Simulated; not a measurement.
## TaTi4: a first pass over candidate cells

All numbers below come from an electronic-structure code, DFT PBE, scalar-relativistic, plane waves, PAW. The screen uses 420 eV, coarse Γ-centred meshes (up to 0.6 Å⁻¹ on the start cell), Gaussian smearing of 0.2 eV, tolerances of 0.08 eV/Å and 0.8 GPa and 16 steps at most, with the symmetry of each start kept. No spin polarisation. Energies are free energies per atom, good to about 0.1 eV/atom between metallic cells, end volumes are rough, and groups of ends are read at 0.1 Å.

The candidates are structure types from databases with the species swapped, cells proposed by chemical analogy and random cells on Wyckoff sites, with guessed sizes.

| # | made from | sites | V start (Å³/atom) |
| --- | --- | --- | --- |
| 1 | random sites (P6/mmm) | Ti 2c, 2e; Ta 1a | 14.8 |
| 2 | proposed by analogy (R-3m) | Ti 6c, 6c; Ta 3a | 17.3 |
| 3 | proposed by analogy (P6_3/mmc) | Ti 4f, 4f; Ta 2c | 17.3 |
| 4 | Hg4Pt cell (Im-3m) | Ti 8c; Ta 2a | 14.2 |
| 5 | proposed by analogy (I4/mmm) | Ti 4e, 4e; Ta 2a | 17.3 |
| 6 | proposed by analogy (I4/m) | Ti 8h; Ta 2a | 17.3 |
| 7 | random sites (F-43m) | Ti 16e; Ta 4d | 16.2 |
| 8 | random sites (Fm-3m) | Ti 24e, 8c; Ta 4b, 4a | 14.9 |
| 9 | random sites (Pm-3m) | Ti 3d, 1a; Ta 1b | 15.4 |
| 10 | random sites (P6/mmm) | Ti 3g, 1b; Ta 1a | 16.2 |
| 11 | random sites (I4/mmm) | Ti 8h; Ta 2b | 15.0 |
| 12 | random sites (P4/mmm) | Ti 4n; Ta 1d | 14.4 |
| 13 | SnI4 cell (P-43m) | Ti 4e; Ta 1a | 18.1 |
| 14 | random sites (P6/mmm) | Ti 3f, 1b; Ta 1a | 15.0 |
| 15 | Co4N cell (Pm-3m) | Ti 3d, 1b; Ta 1a | 14.5 |
| 16 | random sites (P-6m2) | Ti 2h, 1d, 1f; Ta 1a | 14.4 |
| 17 | random sites (P6/mmm) | Ti 2c, 2d; Ta 1b | 15.9 |
| 18 | random sites (P4/mmm) | Ti 4i; Ta 1d | 18.2 |
| 19 | proposed by analogy (Fmmm) | Ti 8i, 8i; Ta 4a | 17.3 |
| 20 | random sites (I4/mmm) | Ti 8i; Ta 2b | 15.4 |
| 21 | EuGa4 cell (I4/mmm) | Ti 4e, 4d; Ta 2a | 14.2 |
| 22 | NbF4 cell (I4/mmm) | Ti 4c, 4e; Ta 2a | 16.1 |
| 23 | random sites (P6/mmm) | Ti 3g, 1a; Ta 1b | 15.2 |
| 24 | GeF4 cell (I-43m) | Ti 8c; Ta 2a | 18.6 |
| 25 | random sites (Pm-3m) | Ti 3c, 1a; Ta 1b | 17.3 |
| 26 | random sites (P-43m) | Ti 4e; Ta 1b | 14.3 |

Question: Which candidates end lowest after the short relaxation, and how do the others rank?

Answer: The lowest end has space group P6_3/mmc (No. 194) and 17.7 Å³/atom; only candidate 3 reaches it. The lowest start before relaxing, candidate 3, is that one. 5 other ends lie within 0.1 eV/atom of it, so the top isn't resolved yet.

```
 #  E start (eV/atom)  E end (eV/atom)  end group  V end (Å³/atom)       finished  same end as
 3               0.01             0.00   P6_3/mmc             17.7            yes            -
 6               0.03             0.03       I4/m             17.5            yes            -
 5               0.03             0.03     I4/mmm             17.5            yes            -
19               0.03             0.03       Fmmm             17.5            yes            -
 2               0.04             0.04       R-3m             17.5            yes            -
20               0.73             0.07     I4/mmm             17.5            yes            -
21               1.13             0.32     I4/mmm             18.0            yes            -
22               2.28             0.60     I4/mmm             19.5            yes            -
18               1.03             0.69     P4/mmm             19.7            yes            -
17               3.93             0.74     P6/mmm             19.3            yes            -
11               1.81             0.82     I4/mmm             20.6            yes            -
 9               1.10             0.86      Pm-3m             18.7            yes            -
 7               1.66             0.93      F-43m             21.1            yes            -
24               5.29             0.94      Im-3m             21.7            yes            -
 4               2.10             0.94      Im-3m             21.4            yes           24
26               1.73             0.95      P-43m             19.6            yes            -
13               2.92             0.95      P-43m             19.5            yes           26
15               2.13             0.96      Pm-3m             21.4            yes            -
25               1.28             0.96      Pm-3m             21.4            yes           15
 8               2.16             1.00      Pm-3m             21.6            yes           15
23               3.27             1.09     P6/mmm             24.6            yes            -
14               3.44             1.09     P6/mmm             24.5            yes           23
12               5.03             1.17     P4/mmm             29.2  stopped early            -
10               2.34             1.22     P6/mmm             23.3            yes            -
 1               4.44             1.30     P6/mmm             25.9            yes            -
16               2.73             1.51      P-6m2             19.6            yes            -
```

Energies count from the lowest end; groups are read at 0.1 Å. Cells stopped early, at the step cap or the time limit, are upper bounds. Ends are matched loosely, so a merged end can be a slightly distorted copy, and ends listed apart can be strained forms of one structure.

Spin–orbit coupling, which can matter for Ta, is left out. A magnetic state wasn't ruled out in cells without spin, among them P6_3/mmc, I4/m, I4/mmm, Fmmm. The runs shown took about 16 CPU minutes on Intel(R) Xeon(R) Processor @ 2.70GHz, a shared host. Some types were kept out of the candidates beforehand, so the set may lack a known form.
